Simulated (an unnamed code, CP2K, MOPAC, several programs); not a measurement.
Energy against volume for an ordered 8-atom cell of In4AsN3 on the zincblende lattice (P-43m), at fixed shape and fractional coordinates, computed by several methods (PBE and r2SCAN, where shown, with plane waves in the unnamed code); the cell shown is that of r2SCAN. With free coordinates or axes held, a curve is too stiff, and on another method's shape its minimum isn't the method's own volume. Space group P-43m (No. 215), cubic; conventional cell a = 5.273 Å, 18.33 Å³ an atom. N is surrounded by 4 In at 2.22 Å; In is surrounded by 3 N at 2.22 Å and 1 As at 2.49 Å; As is surrounded by 4 In at 2.49 Å. No spin polarisation. The prototype was imposed, so other structures may be more stable. Energies count from each curve's lowest point; fits are third-order Birch-Murnaghan.

```cif
data_structure
_symmetry_space_group_name_H-M 'P 1'
_symmetry_Int_Tables_number 1
_cell_length_a 5.2734
_cell_length_b 5.2734
_cell_length_c 5.2734
_cell_angle_alpha 90.000
_cell_angle_beta 90.000
_cell_angle_gamma 90.000
_cell_volume 146.64
loop_
_atom_site_label
_atom_site_type_symbol
_atom_site_fract_x
_atom_site_fract_y
_atom_site_fract_z
_atom_site_occupancy
N1 N 0.50000 0.00000 0.00000 1
In1 In 0.22706 0.77294 0.77294 1
N2 N 0.00000 0.50000 0.00000 1
In2 In 0.77294 0.22706 0.77294 1
N3 N 0.00000 0.00000 0.50000 1
In3 In 0.77294 0.77294 0.22706 1
As1 As 0.50000 0.50000 0.50000 1
In4 In 0.22706 0.22706 0.22706 1
```

light PBE (260 eV, its own mesh), on the shape of the cell shown:

| V (Å³/atom) | E (meV/atom) |
| --- | --- |
| 16.864 | 97.19 |
| 17.597 | 0.00 |
| 18.330 | 51.11 |
| 19.064 | 11.28 |
| 19.797 | 33.29 |
| 20.530 | 48.77 |

The points scatter about a smooth fit, as a low cutoff and a light mesh can make them, so no fit is quoted.

PM7 (MOPAC), on the shape of the cell shown, as a cluster of 64 atoms at the zone centre:
```
V (Å³/atom)  E (meV/atom)
     16.131         53.86
     17.231          0.00
     18.330         32.03
     19.430        125.81
     20.530        264.77
```
V₀ = 17.31 Å³ an atom and B₀ = 190 GPa.

PBE/SZV (CP2K), on the shape of the cell shown:
```csv
V (Å³/atom),E (meV/atom)
16.131,279.83
17.231,120.75
18.330,34.14
19.430,0.00
20.530,3.27
```
V₀ = 19.85 Å³ an atom and B₀ = 87 GPa.

PBE, on the shape of its own relaxed cell:
```csv
V (Å³/atom),E (meV/atom)
17.801,22.44
18.369,5.36
18.938,0.00
19.506,4.62
20.074,17.59
```
V₀ = 18.94 Å³ an atom and B₀ = 93 GPa.

**Question.** PBE/DZVP (CP2K), on the shape of the cell shown, gives
```csv
V (Å³/atom),E (meV/atom)
16.131,196.85
17.231,71.29
18.330,11.79
19.430,0.00
20.530,22.05
```
What equilibrium volume and bulk modulus follow?

**Answer.** V₀ = 19.21 Å³ an atom and B₀ = 92 GPa.

Wall-clock times, where recorded: PBE single point in the unnamed code (11 runs, 8 atoms), 0.61 to 3.2 s each on 2 threads. They ran on Arm Neoverse V2. The hosts were shared, so the times are rough. The unnamed code was a development build.
